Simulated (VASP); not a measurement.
# CdTe (F-43m) in VASP: further runs

CdTe is run at these levels: PBE; tasks: single point.

All numbers are computed with VASP 6.6.1; they aren't measurements. Logs are shortened: lines on timing, memory, paths and dates and some standing lists are left out, and cuts for length are marked.

**What was measured.**

From a printed reference work, data compilation, for a bulk crystal of CdTe at 0 K: band gap 1.607 eV.

The runs below are set against these values where they give the same quantity.

## Step 1: The cell of the first run

The structure is cubic, space group F-43m (No. 216). Conventional cell: a = 6.483 Å, b = 6.483 Å, c = 6.483 Å, α = 90.00°, β = 90.00°, γ = 90.00°. Cd (site symmetry -43m) has 4 Te at 2.81 Å within 3.7 Å. Te (site symmetry -43m) has 4 Cd at 2.81 Å within 3.7 Å.

## Step 2: Single point, PBE (34.06 Å³/atom)

The input, INCAR:

```
PREC = Accurate
ENCUT = 500
EDIFF = 1E-6
ISMEAR = 0
SIGMA = 0.02
LREAL = F
LASPH = T
NELM = 120
ALGO = Normal
ISIF = 2
LWAVE = F
LCHARG = F
GGA = PE
NBANDS = 16
GGA_COMPAT = F
```

The input, KPOINTS:

```
regular mesh
0
Gamma
  10 10 10
```

The input, POSCAR:

```
CdTe
1.0
    0.0000000000      3.2414746152      3.2414746152
    3.2414746152      0.0000000000      3.2414746152
    3.2414746152      3.2414746152      0.0000000000
Cd Te
1 1
Direct
    0.0000000000      0.0000000000      0.0000000000
    0.2500000000      0.2500000000      0.2500000000
```

Potentials or basis: VASP PAW PBE potentials, release 64 (Cd, Te).

Run with:

```
$ cat potpaw_PBE.64/Cd/POTCAR potpaw_PBE.64/Te/POTCAR > POTCAR
$ mpirun -np 1 vasp_std > vasp.out
```

OUTCAR:

```text
PREC = Accurate
   ENCUT = 500
   EDIFF = 1E-6
   ISMEAR = 0
   LREAL = F
   LASPH = T
   NELM = 120
   ISIF = 2
   GGA = PE

 ion  position               nearest neighbor table
   1  0.000  0.000  0.000-   2 2.81   2 2.81   2 2.81   2 2.81
   2  0.250  0.250  0.250-   1 2.81   1 2.81   1 2.81   1 2.81

  LATTYP: Found a face centered cubic cell.
 ALAT       =     6.4829492304

  Lattice vectors:

 A1 = (   0.0000000000,   3.2414746152,   3.2414746152)
 A2 = (   3.2414746152,   0.0000000000,   3.2414746152)
 A3 = (   3.2414746152,   3.2414746152,   0.0000000000)

Analysis of symmetry for initial positions (statically):
=====================================================================
 Subroutine PRICEL returns:
 Original cell was already a primitive cell.

 Routine SETGRP: Setting up the symmetry group for a
 face centered cubic supercell.

 Subroutine GETGRP returns: Found 24 space group operations
 (whereof 24 operations were pure point group operations)
 out of a pool of 48 trial point group operations.

The static configuration has the point symmetry T_d .

Analysis of symmetry for dynamics (positions and initial velocities):
=====================================================================
 Subroutine PRICEL returns:
 Original cell was already a primitive cell.

 Routine SETGRP: Setting up the symmetry group for a
 face centered cubic supercell.

 Subroutine GETGRP returns: Found 24 space group operations
 (whereof 24 operations were pure point group operations)
 out of a pool of 48 trial point group operations.

The dynamic configuration has the point symmetry T_d .

 Subroutine INISYM returns: Found 24 space group operations
 (whereof 24 operations are pure point group operations),
 and found     1 'primitive' translations

----------------------------------------------------------------------------------------

                                     Primitive cell

  volume of cell :      68.1174

  direct lattice vectors                    reciprocal lattice vectors
     0.000000000  3.241474615  3.241474615    -0.154250784  0.154250784  0.154250784
     3.241474615  0.000000000  3.241474615     0.154250784 -0.154250784  0.154250784
     3.241474615  3.241474615  0.000000000     0.154250784  0.154250784 -0.154250784

  length of vectors
     4.584137363  4.584137363  4.584137363     0.267170195  0.267170195  0.267170195

  position of ions in fractional coordinates (direct lattice)
     0.000000000  0.000000000  0.000000000
     0.250000000  0.250000000  0.250000000

  ion indices of the primitive-cell ions
   primitive index   ion index
                 1           1
                 2           2

----------------------------------------------------------------------------------------

 KPOINTS: regular mesh

Automatic generation of k-mesh.
 Grid dimensions read from file:
 generate k-points for:   10   10   10

 Generating k-lattice:

  Cartesian coordinates                     Fractional coordinates (reciprocal lattice)
    -0.015425078  0.015425078  0.015425078     0.100000000  0.000000000  0.000000000
     0.015425078 -0.015425078  0.015425078     0.000000000  0.100000000  0.000000000
     0.015425078  0.015425078 -0.015425078     0.000000000  0.000000000  0.100000000

  Length of vectors
     0.026717019  0.026717019  0.026717019

  Shift w.r.t. Gamma in fractional coordinates (k-lattice)
     0.000000000  0.000000000  0.000000000

 Subroutine IBZKPT returns following result:
 ===========================================

 Found     47 irreducible k-points:

 Following reciprocal coordinates:
            Coordinates               Weight
  0.000000  0.000000  0.000000      1.000000
  0.100000  0.000000  0.000000      8.000000
  0.200000  0.000000  0.000000      8.000000
  0.300000  0.000000  0.000000      8.000000
  0.400000  0.000000  0.000000      8.000000
  0.500000  0.000000  0.000000      4.000000
[... 16 lines left out ...]
  0.300000  0.300000  0.000000      6.000000
  0.400000  0.300000  0.000000     24.000000
 [... further k-points ...]
   k-points           NKPTS =     47   k-points in BZ     NKDIM =     47   number of bands    NBANDS=     16
   number of dos      NEDOS =    301   number of ions     NIONS =      2
   total plane-waves  NPLWV =  46656
   dimension x,y,z NGX =    36 NGY =   36 NGZ =   36
   dimension x,y,z NGXF=    72 NGYF=   72 NGZF=   72
   ions per type =               1   1
   NGX,Y,Z   is equivalent  to a cutoff of  13.06, 13.06, 13.06 a.u.
   NGXF,Y,Z  is equivalent  to a cutoff of  26.11, 26.11, 26.11 a.u.
 SYSTEM =  unknown system
   PREC   = accura    normal or accurate (medium, high low for compatibility)
   ISTART =      0    job   : 0-new  1-cont  2-samecut
   ICHARG =      2    charge: 1-file 2-atom 10-const
   ISPIN  =      1    spin polarized calculation?
   LNONCOLLINEAR =      F non collinear calculations
   LSORBIT =      F    spin-orbit coupling
   LASPH  =      T    aspherical Exc in radial PAW
   ENCUT  =  500.0 eV  36.75 Ry    6.06 a.u.   8.36  8.36  8.36*2*pi/ulx,y,z
   NELM   =    120;   NELMIN=  2; NELMDL= -5     # of ELM steps
   EDIFF  = 0.1E-05   stopping-criterion for ELM
   LREAL  =      F    real-space projection
   EDIFFG = 0.1E-04   stopping-criterion for IOM
   NSW    =      0    number of steps for IOM
   IBRION =     -1    ionic relax: 0-MD 1-quasi-New 2-CG
   NFREE  =      0    steps in history (QN), initial steepest desc. (CG)
   ISIF   =      2    stress and relaxation
   ISYM   =      2    0-nonsym 1-usesym 2-fastsym
   POTIM  = 0.5000    time-step for ionic-motion
   TEBEG  =    0.0;   TEEND  =   0.0 temperature during run
   PSTRESS=    0.0 pullay stress
   NELECT =      18.0000    total number of electrons
   NUPDOWN=      -1.0000    fix difference up-down
   EMIN   =  10.00;   EMAX   =-10.00  energy-range for DOS
   EFERMI =   0.00;   METHOD = LEGACY
   ISMEAR =     0;   SIGMA  =   0.02  broadening in eV -4-tet -1-fermi 0-gaus
   EFERMI_NEDOS =   21; number of points for ismear=-14 and -15
   IALGO  =     38    algorithm
   IMIX   =      4    mixing-type and parameters
     AMIX     =   0.40;   BMIX     =  1.00
     AMIX_MAG =   1.60;   BMIX_MAG =  1.00
  volume/ion in A,a.u.               =      34.06       229.84
  Fermi-wavevector in a.u.,A,eV,Ry     =   1.050541  1.985235 15.015887  1.103637
  Thomas-Fermi vector in A             =   2.185548
   LORBIT       =      0    0 simple, 1 ext, 2 COOP (PROOUT), +10 PAW based schemes
   GGA     = PE    functional components
   LHFCALC =     F    Hartree Fock is set to
   AEXX    =    0.0000 exact exchange contribution
   IVDW    =     0    specifies the selected vdW correction
   LEPSILON=     F    determine dielectric tensor
   LRPA    =     F    only Hartree local field effects (RPA)
 non-spin polarized calculation
 Gauss-broadening in eV      SIGMA  =   0.02
  energy-cutoff  :      500.00
  volume of cell :       68.12
 maximum number of plane-waves:      1759
 NGX is ok and might be reduce to    36

 number of electron      17.9999997 magnetization

 Free energy of the ion-electron system (eV)
  ---------------------------------------------------
  ext. energy  EPLUGINS =         0.00000000
  ---------------------------------------------------
  free energy    TOTEN  =        -4.77716793 eV

  energy without entropy =       -4.77716793  energy(sigma->0) =       -4.77716793

 E-fermi :   2.4702     XC(G=0):  -8.5811

 val. band max:        2.3374323653   @ k =   0.0000   0.0000   0.0000
 cond. band min:       3.1067231831   @ k =   0.0000   0.0000   0.0000
 fundamental gap:      0.7692908178
 Fermi energy:         2.4701718310

 k-point     1 :       0.0000    0.0000    0.0000
  band No.  band energies     occupation
      1      -8.8308      2.00000
      2      -5.9439      2.00000
      3      -5.9439      2.00000
      4      -5.9439      2.00000
      5      -5.6839      2.00000
      6      -5.6839      2.00000
[... 8 lines left out ...]
     15      11.6943      0.00000
     16      11.6943      0.00000

 k-point     2 :       0.1000    0.0000    0.0000
  band No.  band energies     occupation
      1      -8.7929      2.00000
      2      -5.9366      2.00000
      3      -5.9366      2.00000
      4      -5.9151      2.00000
      5      -5.6845      2.00000
      6      -5.6845      2.00000
[... 8 lines left out ...]
     15      11.1299      0.00000
     16      11.1299      0.00000

 k-point     3 :       0.2000    0.0000    0.0000
  band No.  band energies     occupation
      1      -8.6932      2.00000
      2      -5.9185      2.00000
      3      -5.9185      2.00000
      4      -5.8210      2.00000
      5      -5.6850      2.00000
      6      -5.6850      2.00000
[... 8 lines left out ...]
     15      10.7482      0.00000
     16      10.7902      0.00000

 k-point     4 :       0.3000    0.0000    0.0000
  band No.  band energies     occupation
      1      -8.5703      2.00000
      2      -5.8987      2.00000
      3      -5.8987      2.00000
      4      -5.6826      2.00000
      5      -5.6826      2.00000
      6      -5.6513      2.00000
[... 8 lines left out ...]
     15      10.9951      0.00000
     16      10.9951      0.00000
[... 324 lines left out ...]
 k-point    22 :      -0.2000    0.2000    0.0000
  band No.  band energies     occupation
      1      -8.5292      2.00000
      2      -5.8889      2.00000
      3      -5.8769      2.00000
      4      -5.6969      2.00000
      5      -5.6942      2.00000
      6      -5.5861      2.00000
[... 8 lines left out ...]
     15      11.9199      0.00000
     16      12.5989      0.00000

 k-point    23 :       0.3000    0.3000    0.0000
  band No.  band energies     occupation
      1      -8.4872      2.00000
      2      -5.8412      2.00000
      3      -5.8412      2.00000
      4      -5.7727      2.00000
      5      -5.6639      2.00000
      6      -5.5684      2.00000
[... 8 lines left out ...]
     15      12.4389      0.00000
     16      13.8496      0.00000

 k-point    24 :       0.4000    0.3000    0.0000
  band No.  band energies     occupation
      1      -8.4117      2.00000
      2      -5.8297      2.00000
      3      -5.8209      2.00000
      4      -5.7612      2.00000
      5      -5.6612      2.00000
      6      -5.4246      2.00000
[... 8 lines left out ...]
     15      12.8442      0.00000
     16      14.0363      0.00000

 [... further k-points ...]

------------------------ aborting loop because EDIFF is reached ----------------------------------------

  FORCE on cell =-STRESS in cart. coord.  units (eV):
  Direction    XX          YY          ZZ          XY          YZ          ZX
  --------------------------------------------------------------------------------------
  -------------------------------------------------------------------------------------
  Total        1.1327020      1.1327020      1.1327020     -0.0000000      0.0000000     -0.0000000
  in kB       26.6420956     26.6420956     26.6420956     -0.0000000      0.0000000     -0.0000000
  external PRESSURE =      26.6420956 kB  Pullay stress =       0.0000000 kB

 VOLUME and BASIS-vectors are now :
 -----------------------------------------------------------------------------
  energy-cutoff  :      500.00
  volume of cell :       68.12
      direct lattice vectors                 reciprocal lattice vectors
     0.000000000  3.241474615  3.241474615    -0.154250784  0.154250784  0.154250784
     3.241474615  0.000000000  3.241474615     0.154250784 -0.154250784  0.154250784
     3.241474615  3.241474615  0.000000000     0.154250784  0.154250784 -0.154250784

 POSITION                                       TOTAL-FORCE (eV/Angst)
 -----------------------------------------------------------------------------------
      0.00000      0.00000      0.00000        -0.000000     -0.000000     -0.000000
      1.62074      1.62074      1.62074         0.000000      0.000000      0.000000
 -----------------------------------------------------------------------------------
    total drift:                                0.000000      0.000000      0.000000

  FREE ENERGIE OF THE ION-ELECTRON SYSTEM (eV)
  ---------------------------------------------------
  free  energy   TOTEN  =        -4.7771679297 eV

  energy  without entropy=       -4.7771679297  energy(sigma->0) =       -4.77716793
```

It took 46 s on 1 thread of Intel Xeon 8481C, shared host; peak memory 0.23 GiB.

Results:

| Property | Result |
| --- | --- |
| Free energy | -4.7772 eV |
| Pressure | 2.7 GPa |
| Band gap on the k mesh | 0.77 eV |

Caveat: semilocal functionals underestimate gaps, and a narrow one can read as zero; spin-orbit coupling is left out, which moves the levels of the heavy elements. A hybrid or GW would open this gap; PBE tends to underestimate it.

## Step 3: Single point, PBE (35.15 Å³/atom)

This run uses another cell than the first one, of 35.15 Å³/atom.

INCAR is that of step 2.

KPOINTS is that of step 2.

The input, POSCAR:

```
CdTe
1.0
    0.0000000000      3.2755979083      3.2755979083
    3.2755979083      0.0000000000      3.2755979083
    3.2755979083      3.2755979083      0.0000000000
Cd Te
1 1
Direct
    0.0000000000      0.0000000000      0.0000000000
    0.2500000000      0.2500000000      0.2500000000
```

Potentials or basis: VASP PAW PBE potentials, release 64 (Cd, Te).

Run with:

```
$ cat potpaw_PBE.64/Cd/POTCAR potpaw_PBE.64/Te/POTCAR > POTCAR
$ mpirun -np 1 vasp_std > vasp.out
```

Run time: 33 s. Hardware: 1 thread of Intel Xeon (Emerald Rapids), shared host; peak memory 0.23 GiB.

The run converged. Its results:

| Property | Result |
| --- | --- |
| Free energy | -4.8036 eV |
| Pressure | 1.3 GPa |
| Band gap on the k mesh | 0.67 eV |

Levels at points of the mesh, in eV from the valence-band top:
```
           k point  band 6  band 7  band 8  band 9  band 10  band 11  band 12  band 13
(0.00, 0.00, 0.00)   -7.94    0.00    0.00    0.00     0.67     4.62     4.62     4.62
(0.50, 0.00, 0.00)   -7.61   -4.24   -0.73   -0.73     1.79     5.20     5.20     7.05
(0.50, 0.50, 0.00)   -7.49   -4.15   -1.76   -1.76     2.67     2.68     8.67     8.97
```

Caveat: semilocal functionals underestimate gaps, and a narrow one can read as zero; spin-orbit coupling is left out, which moves the levels of the heavy elements. Expect the measured gap to be larger: semilocal functionals such as PBE lack the derivative discontinuity.

## Step 4: Single point, PBE (32.97 Å³/atom)

This run uses another cell than the first one, of 32.97 Å³/atom.

The input, INCAR:

```
SYSTEM = CdTe
ALGO = Normal
EDIFF = 1E-6
ENCUT = 500
GGA = PE
GGA_COMPAT = .FALSE.
ISIF = 2
ISMEAR = 0
LASPH = .TRUE.
LCHARG = .FALSE.
LREAL = .FALSE.
LWAVE = .FALSE.
NBANDS = 16
NELM = 120
PREC = Accurate
SIGMA = 0.02
```

The input, KPOINTS:

```
k-points
0
G
  10 10 10
  0 0 0
```

The input, POSCAR:

```
CdTe
1.0
    0.0000000000      3.2066173479      3.2066173479
    3.2066173479      0.0000000000      3.2066173479
    3.2066173479      3.2066173479      0.0000000000
Cd Te
1 1
Direct
    0.0000000000      0.0000000000      0.0000000000
    0.2500000000      0.2500000000      0.2500000000
```

Run with:

```
$ cat potpaw_PBE.64/Cd/POTCAR potpaw_PBE.64/Te/POTCAR > POTCAR
$ mpirun -np 1 vasp_std > vasp.out
```

Run time: 27 s. Hardware: 1 thread of Intel Xeon 8481C, shared host; peak memory 0.23 GiB.

It converged, with:

- Free energy: -4.7302 eV
- Pressure: 4.3 GPa
- Band gap on the k mesh: 0.87 eV

Levels at points of the mesh, in eV from the valence-band top:
| k point | band 6 | band 7 | band 8 | band 9 | band 10 | band 11 | band 12 | band 13 |
| --- | --- | --- | --- | --- | --- | --- | --- | --- |
| (0.00, 0.00, 0.00) | -8.11 | 0.00 | 0.00 | 0.00 | 0.87 | 4.58 | 4.58 | 4.58 |
| (0.50, 0.00, 0.00) | -7.74 | -4.61 | -0.82 | -0.82 | 1.85 | 5.17 | 5.17 | 7.10 |
| (0.50, 0.50, 0.00) | -7.59 | -4.46 | -1.97 | -1.97 | 2.54 | 2.66 | 9.02 | 9.29 |

Caveat: the cell stands under pressure; spin-orbit coupling is left out, which moves the levels of the heavy elements.

## Step 5: Single point, PBE (37.32 Å³/atom)

This run uses another cell than the first one, of 37.32 Å³/atom.

The input, INCAR:

```
SYSTEM = CdTe
PREC = Accurate ; ENCUT = 500
EDIFF = 1E-6 ; ISMEAR = 0
SIGMA = 0.02 ; LREAL = .FALSE.
LASPH = .TRUE. ; NELM = 120
ALGO = Normal ; ISIF = 2
LWAVE = .FALSE. ; LCHARG = .TRUE.
GGA = PE ; LELF = .TRUE.
LVHAR = .TRUE. ; NBANDS = 16
GGA_COMPAT = .FALSE.
```

The input, KPOINTS:

```
Automatic mesh
0
G
  10 10 10
  0 0 0
```

The input, POSCAR:

```
CdTe
1.0
    0.0000000000      3.3417894369      3.3417894369
    3.3417894369      0.0000000000      3.3417894369
    3.3417894369      3.3417894369      0.0000000000
Cd Te
1 1
Direct
    0.0000000000      0.0000000000      0.0000000000
    0.2500000000      0.2500000000      0.2500000000
```

Run with:

```
$ cat potpaw_PBE.64/Cd/POTCAR potpaw_PBE.64/Te/POTCAR > POTCAR
$ mpirun -np 1 vasp_std > vasp.out
```

Run time: 51 s. Hardware: 1 thread of Intel Xeon 8481C, shared host; peak memory 0.23 GiB.

It converged, with:

- Free energy: -4.8074 eV
- Pressure: -0.9 GPa
- Band gap on the k mesh: 0.50 eV

Levels at points of the mesh, in eV from the valence-band top:
```
           k point  band 5  band 6  band 7  band 8  band 9  band 10  band 11  band 12  band 13  band 14
(0.00, 0.00, 0.00)   -7.81   -7.81    0.00    0.00    0.00     0.50     4.65     4.65     4.65     7.33
(0.50, 0.00, 0.00)   -7.80   -7.53   -3.93   -0.65   -0.65     1.72     5.21     5.21     6.95     8.35
(0.50, 0.50, 0.00)   -7.79   -7.42   -3.88   -1.57   -1.57     2.66     2.80     8.37     8.66     8.66
```

Caveat: semilocal functionals underestimate gaps, and a narrow one can read as zero; spin-orbit coupling is left out, which moves the levels of the heavy elements.

## Step 6: Summary

```tsv
cell	gap on the mesh (eV)	pressure (GPa)
a = 4.584 Å, angles 60.0°, 2 atoms	0.77	2.7
a = 4.632 Å, angles 60.0°, 2 atoms	0.67	1.3
a = 4.535 Å, angles 60.0°, 2 atoms	0.87	4.3
a = 4.726 Å, angles 60.0°, 2 atoms	0.50	-0.9
```

Alike in all rows: task single point; level PBE; potentials or basis VASP PAW PBE potentials, release 64 (Cd, Te); no spin polarisation; k mesh 10 × 10 × 10; cutoff (eV) 500; smearing gaussian 0.02 eV.

Caveats: spin-orbit coupling is left out, which moves the levels of the heavy elements; semilocal functionals underestimate gaps, and a narrow one can read as zero (at least some runs); the cell stands under pressure (at least some runs).

Absolute energies hang on the potentials; compare differences alone.

## Step 7: Against experiment

Step 5. A measured gap of CdTe is 1.607 eV (0 K; a printed reference work, data compilation); the calculated 0.50 eV misses it by -1.11 eV. So large a miss can be the level of theory's own, or it may mean another phase, state or a wrong row. Spin-orbit coupling on Cd, Te is left out. The value is that of PBE, without temperature or zero-point motion. Semilocal functionals fall short of measured gaps as a rule.
